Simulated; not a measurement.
## Calculated with an electronic-structure code: MnO2, relaxation

The input file (plane waves):

```yaml
crystal:
  lattice:
    - [4.38178702, 0.0, 0.0]
    - [0.0, 4.38178702, 0.0]
    - [0.0, 0.0, 2.88037505]
  atoms:
    - { symbol: Mn, position: [0.0, 0.0, 0.0], spin: 3.0 }
    - { symbol: Mn, position: [0.5, 0.5, 0.5], spin: -3.0 }
    - { symbol: O, position: [0.304, 0.304, 0.0] }
    - { symbol: O, position: [0.696, 0.696, 0.0] }
    - { symbol: O, position: [0.804, 0.196, 0.5] }
    - { symbol: O, position: [0.196, 0.804, 0.5] }
kpoints:
  mp_grid: { grid: [5, 5, 8], shift: [0, 0, 0] }
magnetization:
  spin_polarized: true
scf:
  occupations: { method: gaussian, width: 0.0426 }
  lower_state_search: "off"
hamiltonian:
  pseudopotentials: { kind: paw }
  xc: pbe
  hubbard:
    projectors: all-electron-ortho-atomic
    sites: [{ species: Mn, l: d, u_eff: 5.13 }]
basis:
  ecutwfc: 420
  fft_grid_basis: typed
relax:
  max_steps: 80
  cell: { p_target: 0.0 }
output:
  forces: true
  stress: true
  eigenvalues: true
  bader: true
  populations: true
  elf: true
  write_potential: true
  volumetric_format: npy
  dos:
    e_range: [-12, 8]
    de: 0.05
    projected: { site_lists: { Mn: [Mn], O: [O] } }
checkpoint:
  read: saved_state
```

The command:

```bash
dft run input.yaml --threads 2 --pin off --max-ram 4096MiB --backend cpu --events-out ev --progress --plain --runs-dir out
```

Origin of the cell: a known structure type with other elements, at an estimated volume, so it need not be a known compound.

The saved state is a converged single point of the same cell, with its larger moments on Mn1 up, Mn2 down.

Steps («new basis» is an SCF on plane waves selected anew at the same cell):

| step | ΔF (meV/atom) | max force component (eV/Å) | P (GPa) | volume (Å³) | SCF iterations | step was |
| --- | --- | --- | --- | --- | --- | --- |
| 1 | 0.0 | 0.103 | 11.66 | 55.30 | 12 | accepted |
| 2 | -12.1 | 0.050 | 5.56 | 56.67 | 9 | accepted |
| 3 | -15.2 | 0.008 | 0.48 | 57.99 | 7 | accepted |
| 4 | -15.1 | 0.002 | 0.02 | 58.12 | 5 | accepted |
| 5 | -18.5 | 0.002 | 0.61 | 58.12 | 10 | new basis |
| 6 | -18.4 | 0.012 | -0.02 | 58.30 | 5 | accepted |
| 7 | -18.4 | 0.001 | 0.01 | 58.30 | 5 | accepted |
| 8 | -18.6 | 0.001 | 0.02 | 58.30 | 7 | new basis |

Step 1, with forces in eV/Å:

```xyz
6
Lattice="4.382 0.000 0.000 0.000 4.382 0.000 0.000 0.000 2.880" Properties=species:S:1:pos:R:3:forces:R:3 pbc="T T T" step=1
Mn    0.000    0.000    0.000    0.000    0.000    0.000
Mn    2.191    2.191    1.440    0.000    0.000    0.000
O     1.332    1.332    0.000    0.103    0.103    0.000
O     3.050    3.050    0.000   -0.103   -0.103    0.000
O     3.523    0.859    1.440    0.103   -0.103    0.000
O     0.859    3.523    1.440   -0.103    0.103    0.000
```

Step 2, with forces in eV/Å:

```xyz
6
Lattice="4.408 0.000 0.000 0.000 4.408 0.000 0.000 0.000 2.917" Properties=species:S:1:pos:R:3:forces:R:3 pbc="T T T" step=2
Mn    0.000    0.000    0.000    0.000    0.000    0.000
Mn    2.204    2.204    1.458    0.000    0.000    0.000
O     1.345    1.345    0.000    0.050    0.050    0.000
O     3.063    3.063    0.000   -0.050   -0.050    0.000
O     3.549    0.859    1.458    0.050   -0.050    0.000
O     0.859    3.549    1.458   -0.050    0.050    0.000
```

Step 3, with forces in eV/Å:

```xyz
6
Lattice="4.436 0.000 0.000 0.000 4.436 0.000 0.000 0.000 2.947" Properties=species:S:1:pos:R:3:forces:R:3 pbc="T T T" step=3
Mn    0.000    0.000    0.000    0.000    0.000    0.000
Mn    2.218    2.218    1.473    0.000    0.000    0.000
O     1.359    1.359    0.000    0.008    0.008    0.000
O     3.078    3.078    0.000   -0.008   -0.008    0.000
O     3.577    0.860    1.473    0.008   -0.008    0.000
O     0.860    3.577    1.473   -0.008    0.008    0.000
```

Step 5, with forces in eV/Å:

```xyz
6
Lattice="4.440 0.000 0.000 0.000 4.440 0.000 0.000 0.000 2.949" Properties=species:S:1:pos:R:3:forces:R:3 pbc="T T T" step=5
Mn    0.000    0.000    0.000    0.000    0.000    0.000
Mn    2.220    2.220    1.474    0.000    0.000    0.000
O     1.360    1.360    0.000    0.002    0.002    0.000
O     3.080    3.080    0.000   -0.002   -0.002    0.000
O     3.580    0.860    1.474    0.002   -0.002    0.000
O     0.860    3.580    1.474   -0.002    0.002    0.000
```

Step 8, with forces in eV/Å:

```xyz
6
Lattice="4.445 0.000 0.000 0.000 4.445 0.000 0.000 0.000 2.951" Properties=species:S:1:pos:R:3:forces:R:3 pbc="T T T" step=8
Mn    0.000    0.000    0.000    0.000    0.000    0.000
Mn    2.222    2.222    1.476    0.000    0.000    0.000
O     1.362    1.362    0.000    0.001    0.001    0.000
O     3.083    3.083    0.000   -0.001   -0.001    0.000
O     3.584    0.860    1.476    0.001   -0.001    0.000
O     0.860    3.584    1.476   -0.001    0.001    0.000
```

```yaml
Free_energy_lowered_by: 18.6 meV/atom
Volume_change: 5.42 %
Final_pressure: 0.02 GPa
Relaxation_steps_listed: 8
Site_moments_at_the_end_small_spheres_which_read_low: Mn1 +2.8, Mn2 -2.8 μB
Total_moment: 0.00 μB
```

Caveats: the magnetic state was chosen at the start cell and may not be the lowest after relaxing; the relaxation held the start's symmetry, so the end may be a saddle point.

Time: 76 s on 2 threads of Arm Neoverse V1 (shared host), peak memory 0.51 GiB, from a saved density.
